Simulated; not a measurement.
**The I–V curve of a Re/LiH/Ir junction**

Wanted: I(V) for Re/LiH/Ir. The lower electrode is Re hcp(0001), the upper one Ir fcc(111); the barrier is LiH rock salt(111) (Li and Li faces). In the first transport cell, after relaxation, the nearest pair of electrode and barrier is Re–Li at 2.96 Å, at a slant, at the lower face and Ir–Li at 2.76 Å, at a slant, at the upper one. All share a net of side 2.77 Å, which strains the lower electrode by +0.0 %, the upper one by +1.2 % and the barrier by -2.3 %, against typed lattice constants near PBE's. The first steps treat the bulk electrodes alone.

Calculated with an electronic-structure code; PBE DFT, plane waves, PAW files, in the first sound run; inputs show where later runs differ.

## (1) The structure

The structure is hexagonal, space group P6_3/mmc (No. 194). Conventional cell: a = 2.770 Å, b = 2.770 Å, c = 4.480 Å, α = 90.00°, β = 90.00°, γ = 120.00°. Nearest to Re lie 12 Re at 2.75 to 2.77 Å.

As a file:

```cif
data_structure
_symmetry_space_group_name_H-M 'P 1'
_symmetry_Int_Tables_number 1
_cell_length_a 2.7700
_cell_length_b 2.7700
_cell_length_c 4.4800
_cell_angle_alpha 90.000
_cell_angle_beta 90.000
_cell_angle_gamma 120.000
_cell_volume 29.77
loop_
_atom_site_label
_atom_site_type_symbol
_atom_site_fract_x
_atom_site_fract_y
_atom_site_fract_z
_atom_site_occupancy
Re1 Re 0.00000 0.00000 0.00000 1
Re2 Re 0.33333 0.66667 0.50000 1
```

## (2) The strained electrode, 2 atoms, electrode Re hcp(0001)

The electrode is held to the junction's net and relaxed along the normal; its spacing is used for the ideal lead layers.

File input.yaml:

```yaml
crystal:
  lattice:
    - [2.77, 0.0, 0.0]
    - [-1.385, 2.3988903685, 0.0]
    - [0.0, 0.0, 4.48]
  atoms:
    - { symbol: Re, position: [0.0, 0.0, 0.0] }
    - { symbol: Re, position: [0.3333333333, 0.6666666667, 0.5] }
kpoints:
  mp_grid: { grid: [18, 18, 7] }
scf:
  occupations: { method: fermi_dirac, width: 0.1 }
  max_iter: 150
hamiltonian:
  xc: pbe
relax:
  f_tol: 0.01
  max_steps: 40
  cell: { fix: [a, b, angles] }
```

Command:

```
$ dft run input.yaml --threads 4 --pin off --max-ram 16384MiB --backend cpu --events-out ev --progress --plain --runs-dir out
```

Numbers of over 12 decimals in the logs are rounded to 6 here.

The log of the run:

```text
Engine: dft, aarch64-unknown-linux-gnu
Pseudopotentials: kind: paw
Pseudopotential: Re, paw, valence charge 15, recommended cutoff 420 eV (normal), Re.paw
Functional definition: PBE
  parameter kappa = 0.804
  parameter beta = 0.066725
  exchange = pbe_x(kappa = kappa, mu = beta*pi^2/3)
  correlation = pbe_c(beta = beta)
Crystal: 2 atoms, lattice volume = 29.769 Å³
Basis set: ecut = 420 eV, 579 PW (Γ), exchange–correlation on 40×40×60 points (8 copies of the dense FFT grid, shifted against one another)
Bands: 19, of which v1, the nominal top of the filled ones, is band 15 counted from 1 (14 counted from 0)
Symmetry: 24 space group operations
Space group: P63/mmc (ITA 194), of the structure as read, at distance tolerance 3.1e-5 Å
k-points: 148 of 2268
Non-local potential: Re, projectors of the file, l = 0: 3, l = 1: 2, l = 2: 2, l = 3: 1
PAW form: soft (Blöchl's): semilocal exchange-correlation on the pseudo side does not see the compensation charge
PAW one-centre angular grid: Re, 590 points (default); XC on 64 Gauss nodes
Initial density: superposition of atomic densities (neutral atoms: chi_scale 0, normalization atom), corrected by the library's trained network
Initial wavefunctions: pseudopotential atomic-orbital guess
Functional: x = pbe(κ = 0.804, μ = 0.219515), c = pbe(β = 0.066725)
SCF iter   1: F=—  HF=-21736.176800 eV  |F-HF|=—  |Δ(HF+E_count)|=         —  Δρ=7.70e-3  dr2=5.97e-3  ethr=1.77e-3  ⟨swp⟩=5.1  Hψ=12455  notcnv=0
preconditioner: auto → none  [metal: Δε(μ)=0.006 eV  Ē_g=6.017 eV  σ=0.100 eV  W_gap=0.02  n_scr=8 (ndim 8)  ℏωp=25.5 eV  f_vac=0.000  D(μ)=1.56/eV (n_scr^D=22)  sad-step TF]
SCF iter   2: F=—  HF=-21736.179472 eV  |F-HF|=—  |Δ(HF+E_count)|=   2.67e-3  Δρ=4.61e-3  dr2=2.25e-3  ethr=1.99e-5  ⟨swp⟩=1.5  Hψ=4338  notcnv=0
SCF iter   3: F=—  HF=-21736.180614 eV  |F-HF|=—  |Δ(HF+E_count)|=   1.14e-3  Δρ=2.43e-4  dr2=5.83e-6  ethr=7.51e-6  ⟨swp⟩=2.3  Hψ=3749  notcnv=0
SCF iter   4: F=—  HF=-21736.180648 eV  |F-HF|=—  |Δ(HF+E_count)|=   3.36e-5  Δρ=5.53e-5  dr2=4.75e-7  ethr=1.94e-8  ⟨swp⟩=2.0  Hψ=4720  notcnv=0
iter 5 did not close the SCF: its close was put off for the readings that it lacked (scf_convergence_deferred on its scf_iter line)
SCF iter   5: F=-21736.180648 eV  HF=-21736.180648 eV  |F-HF|=4.71e-9  |Δ(HF+E_count)|=   5.63e-8  Δρ=1.04e-5  dr2=1.74e-8  ethr=1.58e-9  ⟨swp⟩=3.0  Hψ=5244  notcnv=0
SCF iter   6: F=-21736.180648 eV  HF=-21736.180648 eV  |F-HF|=4.37e-11  |Δ(HF+E_count)|=  8.73e-10  Δρ=2.99e-6  dr2=7.65e-10  ethr=5.79e-11  ⟨swp⟩=2.0  Hψ=9247  notcnv=0
SCF 1 converged in 6 iterations: F = -21736.180648 eV  dr2 = 7.65e-10
  greatest PAW one-centre occupation: 1.000 electrons in one spin orbital (limit 2), on the Re atom at site 1 (counted from 0), in its partial waves of l = 0
relax step   1: F+E_penalty+E_count = -21736.18064752 eV  Δ(F+E_penalty+E_count) = +0.000e0 eV  max|allowed force component| = 7.401e-17 eV/Å  Δτ_max = 0.0000 Å  P = +1.750 GPa  Ω = 29.769 Å³  fix = [a, b, alpha, beta, gamma]  reactions: a +2.103, b +2.103 GPa  (6 SCF iters, dr2 threshold 1.00e-7 eV, accepted)
Crystal: 2 atoms, lattice volume = 29.900 Å³
Initial density: handed on by an earlier stage of this run
Initial wavefunctions: those handed on with the density
iter 1 solved again at ethr=2.77e-7 eV; its pass at ethr=3.10e-3 eV (dr2=8.31e-5 eV) is discarded
SCF iter   1: F=—  HF=-21736.180188 eV  |F-HF|=—  |Δ(HF+E_count)|=         —  Δρ=7.93e-4  dr2=1.39e-4  ethr=2.77e-7  ⟨swp⟩=2.8  Hψ=15192  notcnv=0
preconditioner: auto → none  [metal: Δε(μ)=0.018 eV  Ē_g=5.995 eV  σ=0.100 eV  W_gap=0.05  n_scr=8 (ndim 8)  ℏωp=25.4 eV  f_vac=0.000  D(μ)=1.56/eV (n_scr^D=22)]
SCF iter   2: F=—  HF=-21736.180168 eV  |F-HF|=—  |Δ(HF+E_count)|=   2.00e-5  Δρ=2.44e-4  dr2=7.37e-6  ethr=2.77e-7  ⟨swp⟩=2.4  Hψ=4409  notcnv=0
SCF iter   3: F=—  HF=-21736.180167 eV  |F-HF|=—  |Δ(HF+E_count)|=   9.36e-7  Δρ=6.91e-5  dr2=3.75e-7  ethr=2.46e-8  ⟨swp⟩=2.2  Hψ=3453  notcnv=0
iter 4 did not close the SCF: its close was put off for the readings that it lacked (scf_convergence_deferred on its scf_iter line)
SCF iter   4: F=-21736.180167 eV  HF=-21736.180167 eV  |F-HF|=8.62e-10  |Δ(HF+E_count)|=   1.03e-7  Δρ=2.88e-6  dr2=1.74e-9  ethr=1.25e-9  ⟨swp⟩=1.2  Hψ=2913  notcnv=0
iter 5 did not close the SCF: its close was put off for the readings that it lacked (scf_convergence_deferred on its scf_iter line)
SCF iter   5: F=-21736.180167 eV  HF=-21736.180167 eV  |F-HF|=1.82e-11  |Δ(HF+E_count)|=  8.99e-10  Δρ=4.90e-7  dr2=3.30e-11  ethr=5.81e-12  ⟨swp⟩=2.4  Hψ=5041  notcnv=0
SCF iter   6: F=-21736.180167 eV  HF=-21736.180167 eV  |F-HF|=7.28e-12  |Δ(HF+E_count)|=  1.09e-11  Δρ=1.17e-7  dr2=1.07e-12  ethr=1.00e-12  ⟨swp⟩=1.0  Hψ=6216  notcnv=0
SCF 2 converged in 6 iterations: F = -21736.180167 eV  dr2 = 1.07e-12
relax step   2: F+E_penalty+E_count = -21736.18016723 eV  Δ(F+E_penalty+E_count) = +4.803e-4 eV  max|allowed force component| = 8.558e-17 eV/Å  Δτ_max = 0.0000 Å  P = +0.141 GPa  Ω = 29.900 Å³  energy of the carried Pulay correction = -1.372e-4 eV  fix = [a, b, alpha, beta, gamma]  (6 SCF iters, dr2 threshold 2.00e-7 eV, rejected (line search))
Crystal: 2 atoms, lattice volume = 29.816 Å³
iter 1 solved again at ethr=1.08e-7 eV; its pass at ethr=3.10e-3 eV (dr2=3.25e-5 eV) is discarded
SCF iter   1: F=—  HF=-21736.180738 eV  |F-HF|=—  |Δ(HF+E_count)|=         —  Δρ=5.07e-4  dr2=5.68e-5  ethr=1.08e-7  ⟨swp⟩=2.9  Hψ=15073  notcnv=0
preconditioner: auto → none  [metal: Δε(μ)=0.015 eV  Ē_g=6.015 eV  σ=0.100 eV  W_gap=0.04  n_scr=8 (ndim 8)  ℏωp=25.4 eV  f_vac=0.000  D(μ)=1.56/eV (n_scr^D=22)]
SCF iter   2: F=—  HF=-21736.180750 eV  |F-HF|=—  |Δ(HF+E_count)|=   1.25e-5  Δρ=1.58e-4  dr2=3.05e-6  ethr=1.08e-7  ⟨swp⟩=2.4  Hψ=4445  notcnv=0
SCF iter   3: F=—  HF=-21736.180749 eV  |F-HF|=—  |Δ(HF+E_count)|=   7.47e-7  Δρ=4.43e-5  dr2=1.53e-7  ethr=1.02e-8  ⟨swp⟩=2.2  Hψ=3486  notcnv=0
SCF iter   4: F=—  HF=-21736.180749 eV  |F-HF|=—  |Δ(HF+E_count)|=   4.18e-8  Δρ=1.55e-6  dr2=4.47e-10  ethr=5.10e-10  ⟨swp⟩=1.2  Hψ=2877  notcnv=0
iter 5 did not close the SCF: its close was put off for the readings that it lacked (scf_convergence_deferred on its scf_iter line)
SCF iter   5: F=-21736.180749 eV  HF=-21736.180749 eV  |F-HF|=3.64e-12  |Δ(HF+E_count)|=  1.96e-10  Δρ=2.76e-7  dr2=1.01e-11  ethr=1.49e-12  ⟨swp⟩=2.4  Hψ=5033  notcnv=0
SCF iter   6: F=-21736.180749 eV  HF=-21736.180749 eV  |F-HF|=3.64e-12  |Δ(HF+E_count)|=  3.64e-12  Δρ=6.55e-8  dr2=3.70e-13  ethr=1.00e-12  ⟨swp⟩=4.0  Hψ=11780  notcnv=0
SCF 3 converged in 6 iterations: F = -21736.180749 eV  dr2 = 3.70e-13
relax step   3: F+E_penalty+E_count = -21736.18074929 eV  Δ(F+E_penalty+E_count) = -1.018e-4 eV  max|allowed force component| = 1.295e-16 eV/Å  Δτ_max = 0.0000 Å  P = +1.168 GPa  Ω = 29.816 Å³  energy of the carried Pulay correction = -4.921e-5 eV  fix = [a, b, alpha, beta, gamma]  reactions: a +1.757, b +1.757 GPa  (6 SCF iters, accepted)
Initial wavefunctions: pseudopotential atomic-orbital guess (no wavefunctions were taken with the density)
iter 1 solved again at ethr=1.51e-8 eV; its pass at ethr=3.10e-3 eV (dr2=4.53e-6 eV) is discarded
SCF iter   1: F=—  HF=-21736.180770 eV  |F-HF|=—  |Δ(HF+E_count)|=         —  Δρ=8.16e-6  dr2=2.74e-9  ethr=1.51e-8  ⟨swp⟩=3.6  Hψ=20050  notcnv=0
preconditioner: auto → none  [metal: Δε(μ)=0.014 eV  Ē_g=6.015 eV  σ=0.100 eV  W_gap=0.04  n_scr=8 (ndim 8)  ℏωp=25.4 eV  f_vac=0.000  D(μ)=1.56/eV (n_scr^D=22)]
SCF iter   2: F=—  HF=-21736.180802 eV  |F-HF|=—  |Δ(HF+E_count)|=   3.19e-5  Δρ=4.08e-6  dr2=6.10e-10  ethr=9.15e-12  ⟨swp⟩=2.5  Hψ=5199  notcnv=0
SCF iter   3: F=—  HF=-21736.180802 eV  |F-HF|=—  |Δ(HF+E_count)|=  3.13e-10  Δρ=5.70e-7  dr2=3.31e-11  ethr=2.03e-12  ⟨swp⟩=2.0  Hψ=4963  notcnv=0
iter 4 did not close the SCF: its close was put off for the readings that it lacked (scf_convergence_deferred on its scf_iter line)
SCF iter   4: F=-21736.180802 eV  HF=-21736.180802 eV  |F-HF|=7.28e-12  |Δ(HF+E_count)|=  1.09e-11  Δρ=1.37e-7  dr2=1.90e-12  ethr=1.00e-12  ⟨swp⟩=1.0  Hψ=2812  notcnv=0
iter 5 did not close the SCF: its close was put off for the readings that it lacked (scf_convergence_deferred on its scf_iter line)
SCF iter   5: F=-21736.180802 eV  HF=-21736.180802 eV  |F-HF|=1.82e-11  |Δ(HF+E_count)|=  7.28e-12  Δρ=2.47e-8  dr2=6.88e-14  ethr=1.00e-12  ⟨swp⟩=1.0  Hψ=2812  notcnv=0
iter 6 did not close the SCF: its close was put off for the readings that it lacked (scf_convergence_deferred on its scf_iter line)
SCF iter   6: F=-21736.180802 eV  HF=-21736.180802 eV  |F-HF|=7.28e-12  |Δ(HF+E_count)|=  7.28e-12  Δρ=6.82e-9  dr2=6.00e-15  ethr=1.00e-12  ⟨swp⟩=1.0  Hψ=2812  notcnv=0
iter 7 did not close the SCF: its close was put off for the readings that it lacked (scf_convergence_deferred on its scf_iter line)
SCF iter   7: F=-21736.180802 eV  HF=-21736.180802 eV  |F-HF|=3.64e-12  |Δ(HF+E_count)|=  3.64e-12  Δρ=2.58e-9  dr2=8.16e-16  ethr=1.00e-12  ⟨swp⟩=1.0  Hψ=2812  notcnv=0
SCF iter   8: F=-21736.180802 eV  HF=-21736.180802 eV  |F-HF|=2.18e-11  |Δ(HF+E_count)|=  1.46e-11  Δρ=1.73e-10  dr2=8.85e-18  ethr=1.00e-12  ⟨swp⟩=1.7  Hψ=6477  notcnv=0
SCF 4 converged in 8 iterations: F = -21736.180802 eV  dr2 = 8.85e-18
relax step   4: F+E_penalty+E_count = -21736.18080220 eV  Δ(F+E_penalty+E_count) = -5.291e-5 eV  max|allowed force component| = 1.110e-16 eV/Å  Δτ_max = 0.0000 Å  P = +1.168 GPa  Ω = 29.816 Å³  fix = [a, b, alpha, beta, gamma]  reactions: a +1.756, b +1.756 GPa  stress off target by 9.14e-3 GPa on what of the cell is left free  SCF on the basis re-selected at this cell (its energy is not comparable with the rows above)  (8 SCF iters)
basis re-selected at this cell: Δ(F+E_penalty+E_count) = -5.291e-5 eV, ΔP = -0.000 GPa vs the last step (what re-selecting the basis moved, of the pressure what is left beyond the Pulay correction that the steps carried, after the strain that the cell walked since its last selection, with what the two solves' SCF thresholds leave and, on support functions, any second-order correction that the steps lacked; it is no m [...]
SCF converged after 8 iterations
Free energy (F): -21736.180802 eV
Harris-Foulkes:  -21736.180802 eV  (|F-HF|=2.18e-11)
Internal energy: -21736.128209 eV  (E = F + TS)
E sigma→0 (E₀):  -21736.154505 eV
Entropy (-TS):   -0.052594 eV (-26.297 meV/atom)
Fermi energy:    23.631231 eV
--- Per-component energies (eV) ---
  E_band       = -153.310869
  E_kinetic    = 1081.512001
  E_local      = -1536.676083  (includes V_loc(G=0)·N_el)
  E_nonlocal   = 96.840931
  E_hartree    = 549.900726
  E_xc         = -807.844314
  E_vxc        = -608.014526  (∫ρ·V_xc dr)
  E_paw        = -17317.871474  (= ΣΔE_a)
  E_vpaw       = -286.774493  (= ΣTr[D̂ρ^β])
  E_aug_tail   = -0.000152  (compensation charges beyond the density's cutoff)
  E_ewald      = -3801.989844
  E_smearing   = -0.052594  (= −TS)
  E_closure    = 0.000000  (closes the sum)
  Σ components = -21736.180802   (vs F -21736.180802, Δ=0.00e0)
--- Forces (eV/Å), atoms counted from 1 ---
  atom   1  Re    -0.00000000     0.00000000     0.00000000
  atom   2  Re    -0.00000000    -0.00000000     0.00000000
  max |Σ_I F_I| component: 1.85e-17 eV/Å
--- Stress (GPa, compression-positive) ---
        1.756074       0.000000       0.000000
       -0.000000       1.756074       0.000000
        0.000000       0.000000      -0.009140
  P = ⅓ Tr σ = 1.1677 GPa (11.677 kbar)
--- Relaxed structure (3 steps of the walk, 2 accepted, 1 SCFs on fresh bases) ---
  F+E_penalty+E_count = -21736.18080220 eV   max|allowed force component| = 1.110e-16 eV/Å   (the final SCF, on the basis selected at the relaxed cell)
  cell:  # Å, volume = 29.8161 Å³
    - [2.770000, 0, 0.0]
    - [-1.385000, 2.398890, 0.0]
    - [0.0, 0.0, 4.487046]
  atoms:
    - { symbol: Re, position: [9.251858539620023e-18, -5.08852219630634e-17, 0.0] }
    - { symbol: Re, position: [0.333333, 0.666667, 0.500000] }
```

It took 4.4 s on 4 threads of Arm Neoverse V1, shared host; peak memory 0.37 GiB.

The steps of the relaxation:

```csv
step,energy less that of the first step (eV),largest force component (eV/Å),pressure (GPa),volume (Å³)
1,0.0000,0.0000,1.75,29.77
2,0.0005,0.0000,0.14,29.90
3,-0.0001,0.0000,1.17,29.82
4*,-0.0002,0.0000,1.17,29.82
```

Relaxation steps marked * repeat the geometry before them on a plane-wave basis chosen anew for their cell, so energy and pressure can jump there. Relaxation step 2 was tried and not accepted.

The run keeps the 24 symmetry operations that it works with, so distortions that break them were not tested.

```
conventional cell, symmetrised  before  after  change
                         a (Å)   2.770  2.770  +0.0 %
                         b (Å)   2.770  2.770  +0.0 %
                         c (Å)   4.480  4.487  +0.2 %
              volume (Å³/atom)   14.88  14.91  +0.2 %
```

Final coordinates:

```xyz
2
Lattice="2.7700 0.0000 0.0000 -1.3850 2.3989 0.0000 0.0000 0.0000 4.4870" Properties=species:S:1:pos:R:3 pbc="T T T"
Re    0.0000    0.0000    0.0000
Re    0.0000    1.5993    2.2435
```

This step gave:

* free energy: -21736.1808 eV
* Fermi energy: 23.63 eV
* pressure: 1.168 GPa

The cell grew by 0.2 % in volume.

## (3) The strained electrode, 3 atoms, electrode Ir fcc(111)

System of this step: Ir. It takes space group R-3m (No. 166, trigonal). The conventional cell has a = 2.770 Å, b = 2.770 Å, c = 6.646 Å, α = 90.00°, β = 90.00°, γ = 120.00°. Nearest to Ir lie 12 Ir at 2.73 to 2.77 Å.

The electrode is held to the junction's net and relaxed along the normal; its spacing is used for the ideal lead layers.

input.yaml, the sections that differ from step 2:

```yaml
crystal:
  lattice:
    - [2.77, 0.0, 0.0]
    - [-1.385, 2.3988903685, 0.0]
    - [0.0, 0.0, 6.6456016517]
  atoms:
    - { symbol: Ir, position: [0.0, 0.0, 0.0] }
    - { symbol: Ir, position: [0.3333333333, 0.6666666667, 0.3333333333] }
    - { symbol: Ir, position: [0.6666666667, 0.3333333333, 0.6666666667] }
kpoints:
  mp_grid: { grid: [18, 18, 5] }
# scf, hamiltonian, relax: as in step 2
```

The log of the run:

```text
[...]
Crystal: 3 atoms, lattice volume = 44.160 Å³
Basis set: ecut = 420 eV, 863 PW (Γ), exchange–correlation on 40×40×90 points (8 copies of the dense FFT grid, shifted against one another)
Bands: 31, of which v1, the nominal top of the filled ones, is band 26 counted from 1 (25 counted from 0)
Symmetry: 36 space group operations
[...]
k-points: 165 of 1620
[...]
SCF iter   1: F=—  HF=-35805.941650 eV  |F-HF|=—  |Δ(HF+E_count)|=         —  Δρ=4.00e-3  dr2=9.70e-4  ethr=1.77e-3  ⟨swp⟩=4.9  Hψ=16995  notcnv=0
[...]
SCF iter   6: F=-35805.946803 eV  HF=-35805.946803 eV  |F-HF|=2.33e-10  |Δ(HF+E_count)|=   8.29e-9  Δρ=1.87e-6  dr2=1.16e-9  ethr=6.40e-11  ⟨swp⟩=2.1  Hψ=15325  notcnv=0
SCF 1 converged in 6 iterations: F = -35805.946803 eV  dr2 = 1.16e-9
[...]
relax step   1: F+E_penalty+E_count = -35805.94680318 eV  Δ(F+E_penalty+E_count) = +0.000e0 eV  max|allowed force component| = 1.086e-27 eV/Å  Δτ_max = 0.0000 Å  P = -4.627 GPa  Ω = 44.160 Å³  fix = [a, b, alpha, beta, gamma]  reactions: a -8.034, b -8.034 GPa  (6 SCF iters, dr2 threshold 1.00e-7 eV, accepted)
Crystal: 3 atoms, lattice volume = 44.547 Å³
[...]
SCF iter   6: F=-35805.944797 eV  HF=-35805.944797 eV  |F-HF|=7.28e-12  |Δ(HF+E_count)|=  8.00e-11  Δρ=1.50e-7  dr2=6.98e-12  ethr=1.00e-12  ⟨swp⟩=1.0  Hψ=13281  notcnv=0
SCF 2 converged in 6 iterations: F = -35805.944797 eV  dr2 = 6.98e-12
relax step   2: F+E_penalty+E_count = -35805.94479684 eV  Δ(F+E_penalty+E_count) = +2.006e-3 eV  max|allowed force component| = 1.894e-27 eV/Å  Δτ_max = 0.0000 Å  P = -7.509 GPa  Ω = 44.547 Å³  energy of the carried Pulay correction = -1.918e-4 eV  fix = [a, b, alpha, beta, gamma]  (6 SCF iters, dr2 threshold 3.00e-7 eV, rejected (line search))
Crystal: 3 atoms, lattice volume = 44.306 Å³
[...]
SCF iter   6: F=-35805.947700 eV  HF=-35805.947700 eV  |F-HF|=3.64e-11  |Δ(HF+E_count)|=  2.18e-11  Δρ=1.03e-7  dr2=2.94e-12  ethr=1.00e-12  ⟨swp⟩=5.0  Hψ=21231  notcnv=0
SCF 3 converged in 6 iterations: F = -35805.947700 eV  dr2 = 2.94e-12
relax step   3: F+E_penalty+E_count = -35805.94770036 eV  Δ(F+E_penalty+E_count) = -8.972e-4 eV  max|allowed force component| = 9.774e-29 eV/Å  Δτ_max = 0.0000 Å  P = -5.741 GPa  Ω = 44.306 Å³  energy of the carried Pulay correction = -7.251e-5 eV  fix = [a, b, alpha, beta, gamma]  reactions: a -8.585, b -8.585 GPa  (6 SCF iters, accepted)
[...]
relax step   4: F+E_penalty+E_count = -35805.94770262 eV  Δ(F+E_penalty+E_count) = -2.256e-6 eV  max|allowed force component| = 4.941e-28 eV/Å  Δτ_max = 0.0000 Å  P = -5.715 GPa  Ω = 44.302 Å³  energy of the carried Pulay correction = -7.082e-5 eV  fix = [a, b, alpha, beta, gamma]  reactions: a -8.572, b -8.572 GPa  (6 SCF iters, dr2 threshold 6.84e-9 eV, accepted)
[...]
SCF iter   7: F=-35805.947771 eV  HF=-35805.947771 eV  |F-HF|=7.28e-12  |Δ(HF+E_count)|=  2.18e-11  Δρ=1.32e-9  dr2=7.86e-16  ethr=1.00e-12  ⟨swp⟩=2.0  Hψ=13299  notcnv=0
SCF 5 converged in 7 iterations: F = -35805.947771 eV  dr2 = 7.86e-16
relax step   5: F+E_penalty+E_count = -35805.94777089 eV  Δ(F+E_penalty+E_count) = -6.827e-5 eV  max|allowed force component| = 5.756e-29 eV/Å  Δτ_max = 0.0000 Å  P = -5.718 GPa  Ω = 44.302 Å³  fix = [a, b, alpha, beta, gamma]  reactions: a -8.574, b -8.574 GPa  stress off target by 5.65e-3 GPa on what of the cell is left free  SCF on the basis re-selected at this cell (its energy is not comparable with the rows above)  (7 SCF iters)
[...]
SCF converged after 7 iterations
Free energy (F): -35805.947771 eV
[...]
Internal energy: -35805.850378 eV  (E = F + TS)
E sigma→0 (E₀):  -35805.899074 eV
Entropy (-TS):   -0.097393 eV (-32.464 meV/atom)
Fermi energy:    24.450833 eV
[...]
--- Stress (GPa, compression-positive) ---
       -8.574048      -0.000000      -0.000000
       -0.000000      -8.574048       0.000000
       -0.000000      -0.000000      -0.005651
  P = ⅓ Tr σ = -5.7179 GPa (-57.179 kbar)
--- Relaxed structure (4 steps of the walk, 3 accepted, 1 SCFs on fresh bases) ---
[...]
cell:  # Å, volume = 44.3023 Å³
    - [2.770000, 0, 0]
    - [-1.385000, 2.398890, 0]
    - [0, 0, 6.667084]
  atoms:
    - { symbol: Ir, position: [0, 0, 0] }
    - { symbol: Ir, position: [0.333333, 0.666667, 0.333333] }
    - { symbol: Ir, position: [0.666667, 0.333333, 0.666667] }
```

It took 11 s on 4 threads; peak memory 0.46 GiB.

Step by step:

```csv
step,energy less that of the first step (eV),largest force component (eV/Å),pressure (GPa),volume (Å³)
1,0.0000,0.0000,-4.63,44.16
2,0.0020,0.0000,-7.51,44.55
3,-0.0009,0.0000,-5.74,44.31
4,-0.0009,0.0000,-5.72,44.30
5*,-0.0010,0.0000,-5.72,44.30
```

Relaxation steps marked * repeat the geometry before them on a plane-wave basis chosen anew for their cell, so energy and pressure can jump there. Relaxation step 2 was tried and not accepted.

The run keeps the 36 symmetry operations that it works with, so distortions that break them were not tested.

| conventional cell, symmetrised | before | after | change |
| --- | --- | --- | --- |
| a (Å) | 2.770 | 2.770 | +0.0 % |
| b (Å) | 2.770 | 2.770 | +0.0 % |
| c (Å) | 6.646 | 6.667 | +0.3 % |
| volume (Å³/atom) | 14.72 | 14.77 | +0.3 % |

Final coordinates:

```xyz
3
Lattice="2.7700 0.0000 0.0000 -1.3850 2.3989 0.0000 0.0000 0.0000 6.6671" Properties=species:S:1:pos:R:3 pbc="T T T"
Ir    0.0000    0.0000    0.0000
Ir    0.0000    1.5993    2.2224
Ir    1.3850    0.7996    4.4447
```

This step gave:

* free energy: -35805.9478 eV
* Fermi energy: 24.45 eV
* pressure: -5.718 GPa

The cell grew by 0.3 % in volume.

(Part 1 of 4 ends here.)

[Logs are printed without paths, hosts, clocks, repeated set-up lines and the standing remarks that a program may print on its own settings, such as how far it seeks lower states.]

[Hosts, paths, dates, database ids (printed as entryN), source tags and the programs' standing remarks are cut or masked in the printed files.]
